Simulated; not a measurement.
Tubes are rolled from the relaxed CdTe monolayer (P3m1, bond 2.72 Å, gap on the mesh 1.28 eV), with Cd inside where it is buckled; atoms and period are relaxed, and energies count from the flat sheet.

Theory: DFT PBEsol, scalar-relativistic, plane waves, PAW.

Cutoff 420 eV, Gaussian smearing of 0.05 eV, energies at zero smearing, symmetry of each start kept, no spin polarisation.

| start | atoms | k mesh | excess energy (meV/atom) | period (Å) | mean diameter (Å) | gap on the mesh (eV) | highest filled level or Fermi level under vacuum (eV) |
| --- | --- | --- | --- | --- | --- | --- | --- |
| (4,0) | 16 | 1×1×6 | -97.3 | 7.483 | 6.26 | 2.07 | 5.39 |
| (6,0) | 24 | 1×1×6 | -85.0 | 7.685 | 9.10 | 1.81 | 5.39 |

Spin-orbit coupling is left out, which matters for the bands of heavy elements.

Cost: 2 runs of about 110 core-minutes in all, on Arm Neoverse N1 (shared hosts).